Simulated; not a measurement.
# Property card for AlGa$_{2}$Sb$_{3}$

Theory: DFT PBE, scalar-relativistic, plane waves, PAW.

Plane waves to 420 eV, a k mesh through Γ of 12×12×2 on the computed 12-atom cell and Gaussian smearing (0.10 eV); no spin polarisation.

The structure is relaxed at this level of theory with its symmetry kept, and needn't be the ground state of this composition.

Space group P3m1 (No. 156), trigonal, a = 4.383 Å, c = 21.664 Å. Al on its first site is surrounded by 4 Sb at 2.69–2.71 Å; around Al on its second site lie 4 Sb at 2.69–2.71 Å; around Ga on its first site lie 4 Sb at 2.69–2.70 Å; Ga on its second site is surrounded by 4 Sb at 2.69–2.70 Å; Ga on its third site is surrounded by 4 Sb at 2.69–2.70 Å; around Sb on its first site lie 3 Ga at 2.69 Å and 1 Al at 2.71 Å; 6 more sites not described.

* Volume per atom: 202.7 bohr³
* Formation energy from the elements' standard states (uncorrected): -0.156 eV/atom
* Kohn–Sham band gap: zero, with almost no states at the Fermi level
* Density of states at the Fermi level: 0.0 states/eV per cell
* Orbital (Löwdin) character within 0.5 eV of the Fermi level: Sb 5p 74 %, Ga 4p 17 %

Spin-orbit coupling is left out, which matters for the bands of heavy elements.

The cell was found from a structure generator's guess, not taken from experiment. Löwdin shares on free-atom orbitals overweight diffuse shells.

Wall-clock times with 12 atoms in the input, where recorded: PBE cell relaxation, 18 min; PBE single point, 18 min. They ran on one thread of AMD EPYC (Zen 3). Launch command: `dft run input.yaml --threads 1 --pin off --max-ram 2560MiB --backend cpu --events-out ev --progress --plain --runs-dir out`. This isn't a like-for-like benchmark. The hosts were shared, and the program was a development build.
